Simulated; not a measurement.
**(Ga,In)N: orderings on the zincblende lattice**

Small ordered supercells, each relaxed with r2SCAN in a PAW code; x is the share of In. They stand for particular orderings, not for the random alloy. No spin polarisation and no zero-point or thermal terms; whether a cell exists isn't addressed.

- InGa₃N₄ (I-42m, 8 atoms): the symmetry is I-42m (No. 121, tetragonal); a = 4.629 Å, c = 9.201 Å in the conventional setting, 12.32 Å³ an atom. Around Ga lie 4 N at 1.97 Å; around N lie 3 Ga at 1.95–1.97 Å and 1 In at 2.14 Å; around Ga lie 4 N at 1.95 Å; around In lie 4 N at 2.14 Å.
- InGa₃N₄ (P-4m2, 8 atoms): space group P-4m2 (No. 115), tetragonal; a = 3.258 Å, c = 9.301 Å in the conventional setting, 12.34 Å³ an atom. Around Ga lie 4 N at 1.96 Å; around N lie 4 Ga at 1.96 Å; around N lie 2 Ga at 1.96 Å and 2 In at 2.13 Å; around In lie 4 N at 2.13 Å.
- InGaN₂ (P-4m2, 4 atoms): the symmetry is P-4m2 (No. 115, tetragonal); a = 3.340 Å, c = 4.792 Å in the conventional setting, 13.36 Å³ an atom. Ga has 4 N at 1.97 Å; N has 2 Ga at 1.97 Å and 2 In at 2.14 Å; In has 4 N at 2.14 Å.
- In₂GaN₃ (P3m1, 6 atoms): the symmetry is P3m1 (No. 156, trigonal); conventional cell a = 3.415 Å, c = 8.423 Å, 14.18 Å³ an atom. Around Ga lie 4 N at 1.92–2.06 Å; around In lie 4 N at 2.13–2.18 Å; around In lie 4 N at 2.12–2.15 Å; around N lie 3 Ga at 2.06 Å and 1 In at 2.18 Å; around N lie 4 In at 2.13–2.15 Å; around N lie 1 Ga at 1.92 Å and 3 In at 2.12 Å.
- In₃GaN₄ (Cm, 8 atoms): it is monoclinic, Cm (No. 8); conventional cell a = 11.431 Å, b = 3.437 Å, c = 5.982 Å, β = 99.9°, 14.47 Å³ an atom. Ga is surrounded by 4 N at 1.94–2.03 Å; In is surrounded by 4 N at 2.15–2.20 Å; In is surrounded by 4 N at 2.13–2.17 Å; N is surrounded by 2 Ga at 2.03 Å and 2 In at 2.17–2.20 Å; N is surrounded by 1 Ga at 1.97 Å and 3 In at 2.17 Å; N is surrounded by 1 Ga at 1.94 Å and 3 In at 2.14–2.15 Å; N is surrounded by 4 In at 2.13–2.15 Å.
- In₃GaN₄ (P-4m2, 8 atoms): it is tetragonal, P-4m2 (No. 115); a = 3.435 Å, c = 9.802 Å in the conventional setting, 14.45 Å³ an atom. Ga is surrounded by 4 N at 1.99 Å; N is surrounded by 2 Ga at 1.99 Å and 2 In at 2.15 Å; In is surrounded by 4 N at 2.15 Å; N is surrounded by 4 In at 2.15 Å.

d is direct, i indirect.

| cell | x | volume (Å³/atom) | gap, PBE (eV) | gap, r2SCAN (eV) | gap, HSE06 (eV) |
| --- | --- | --- | --- | --- | --- |
| InGa₃N₄ (I-42m, 8 atoms) | 0.250 | 12.32 | 1.01 d (Γ) | 1.37 d (Γ) | 2.15 d (Γ) |
| InGa₃N₄ (P-4m2, 8 atoms) | 0.250 | 12.34 | 0.89 d (Γ) | 1.24 d (Γ) | 2.03 d (Γ) |
| InGaN₂ (P-4m2, 4 atoms) | 0.500 | 13.36 | 0.32 d (Γ) | 0.64 d (Γ) | 1.37 d (Γ) |
| In₂GaN₃ (P3m1, 6 atoms) | 0.667 | 14.18 | 0 | 0.25 d (Γ) | 0.93 d (Γ) |
| In₃GaN₄ (Cm, 8 atoms) | 0.750 | 14.47 | 0 | 0.18 d (Γ) | 0.86 d (Γ) |
| In₃GaN₄ (P-4m2, 8 atoms) | 0.750 | 14.45 | 0 | 0.19 d (Γ) | 0.88 d (Γ) |

Spin-orbit coupling is left out, which matters wherever the heavy atoms make up the band edges.

The meshes of the hybrids are coarse, so their gaps aren't converged to the digits shown.

Wall-clock times with 4 to 8 atoms in the input: PBE band structure (6 runs), 3.8 to 15 s each; r2SCAN single point (6 runs), 5.5 to 24 s each; PBE relaxation (5 runs), 17 to 62 s each; r2SCAN relaxation (6 runs), 9.8 to 91 s each; HSE06 single point (6 runs), 31 s to 2.7 min each. They ran on 2 to 4 threads of various AMD EPYC and Arm Neoverse processors (where recorded). Launch command of the longest: `dft run input.yaml --threads 4 --pin off --max-ram 6451MiB --backend cpu --events-out ev --progress --plain --runs-dir out`. Each time covers all that its run computed. Some hosts were shared with other jobs. The program was a development build.
